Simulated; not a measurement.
All numbers below come from DFT PBE, scalar-relativistic, plane waves, PAW. All cells share a 420 eV cutoff and Γ-centred k meshes spaced about 0.3 Å⁻¹ or finer (0.25 for metals, 2π included). No spin polarisation.

These are static total energies at zero pressure.

Compare these two cells of BeCd₃S₄, each relaxed at this level.

A. Space group Pmn2_1 (No. 31), orthorhombic, a = 7.965 Å, b = 6.909 Å, c = 6.543 Å. Around Be lie 4 S at 2.13–2.14 Å; Cd on a site of symmetry 1 has 4 S at 2.54–2.56 Å; Cd on a site of symmetry m has 4 S at 2.55–2.59 Å; around S on a site of symmetry m lie 1 Be at 2.13 Å and 3 Cd at 2.54–2.55 Å; around S on a second site of symmetry m lie 1 Be at 2.13 Å and 3 Cd at 2.56–2.57 Å; 1 more site not described.

B. Space group P-43m (No. 215), cubic, a = 5.652 Å. Be is surrounded by 4 S at 2.16 Å; Cd is surrounded by 4 S at 2.56 Å; around S lie 1 Be at 2.16 Å and 3 Cd at 2.56 Å.

Question: Which is lower in energy, and by how much?

Answer: A is lower, by 26 meV/atom. A has Be and Cd ordered on wurtzite sites, space group Pmn2_1 (No. 31), 22.5 Å³/atom and a gap of 1.66 eV on its mesh; B has Be and Cd ordered on zinc blende sites, space group P-43m (No. 215), 22.6 Å³/atom and a gap of 1.64 eV. Both come from trial cells of a structure search.

Kohn–Sham gaps at this level usually fall short of measured ones. With atoms moved at random, A and B came back.

Of two of the runs behind this (PBE cell relaxation; inputs of 8 to 16 atoms), the shorter took 61 s of wall time and the longer 5.2 min, on one thread of Intel Xeon Platinum 8259CL (Skylake/Cascade Lake). Launch command: `dft run input.yaml --threads 1 --pin off --max-ram 2560MiB --backend cpu --events-out ev --progress --plain --runs-dir out`. The hosts were shared, so the times are rough. The program was a development build.
